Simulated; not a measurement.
**A free layer of W2N**

One table from this session's results is given with a row withheld; the runs are named, their logs left out.

Computed with an electronic-structure code (DFT PBE+D3(BJ), scalar-relativistic, plane waves, PAW, unless a step's input says otherwise).

### The starting structure

Symmetry: P-3m1, No. 164, trigonal system. Conventional cell: a = 2.764 Å, b = 2.764 Å, c = 30.000 Å, α = 90.00°, β = 90.00°, γ = 120.00°. Around W (site symmetry 3m) lie 3 N at 2.16 Å. N (site symmetry -3m) has 6 W at 2.16 Å as nearest neighbours.

As a file:

```
CELL_PARAMETERS angstrom
2.76405 0.00000 0.00000
-1.38202 2.39374 0.00000
0.00000 0.00000 30.00000
ATOMIC_POSITIONS crystal
W 0.33333 0.66667 0.54867
W 0.66667 0.33333 0.45133
N 0.00000 0.00000 0.50000
```

This is the layer as relaxed in an earlier run (-21151.7381 eV a cell), work function 5.31 eV.

Set-up of the first run:

Input file input.yaml:

```yaml
crystal:
  lattice:
    - [2.8193309449, 0.0, 0.0]
    - [-1.4096654725, 2.44161222, 0.0]
    - [0.0, 0.0, 30.0]
  atoms:
    - { symbol: W, position: [0.3333333333, 0.6666666667, 0.5486703077] }
    - { symbol: W, position: [0.6666666667, 0.3333333333, 0.4513296923] }
    - { symbol: "N", position: [0.0, 0.0, 0.5] }
  periodic: [true, true, false]
basis:
  ecutwfc: 420
kpoints:
  mp_grid: { grid: [18, 18, 1] }
  band_path:
    path:
      - [0, 0, 0]
      - [0.5, 0, 0]
      - [0.333333333333, 0.333333333333, 0]
      - [0, 0, 0]
    npoints: 8
hamiltonian:
  xc: pbe
  dispersion: d3bj
scf:
  occupations: { method: gaussian, width: 0.1 }
output:
  forces: true
  stress: true
  eigenvalues: true
relax:
  adjacent_minimum: "off"
  f_tol: 0.01
  max_steps: 40
```

Steps of the session up to this table: Biaxial strain: +2 %; -2 % Biaxial strain; Biaxial strain: +4 %; -4 % Biaxial strain; Biaxial strain: +7 %.

One of the session's tables, all rows but one given; the rest of the session is left out.

It belongs to the step «Response to biaxial strain». 

```
strain (%)  energy (meV/cell)  thickness (Å)
        -4              291.3          3.039
        -2               67.0          2.986
         0                0.0          2.920
        +2                  ?              ?
        +4              191.6          2.731
        +7              521.5          2.594
```

Q: Estimate the row for strain (%) = +2 from the others.

Worked estimate for «energy (meV/cell)». A straight line through the neighbours (0, 0.0) and (4, 191.6) gives 0.0 + (191.6 − 0.0) × (2 − 0) / (4 − 0) = 95.8; a parabola fitted to 4 rows on both sides gives 55.2.

**Answer.** energy (meV/cell): 53.0; thickness (Å): 2.829. In «energy (meV/cell)» the line misses by +42.8 and the parabola by +2.2.

Limits of these values: Spin polarisation is off in the runs that give these values; a magnetic solution could lie lower. Warnings in the runs' records: stress scf threshold loose.

Time and hardware: 8 of the runs behind this (inputs of 3 atoms) needed 37 to 71 s of wall time each (median 44 s), on one thread (processor not recorded). Of these: PBE+D3(BJ) relaxation (5 runs), 39 to 47 s each; PBE+D3(BJ) cell relaxation, 57 s; PBE+D3(BJ) single point, 71 s. The times give a sense of scale, and aren't a controlled comparison. The program was a development build.
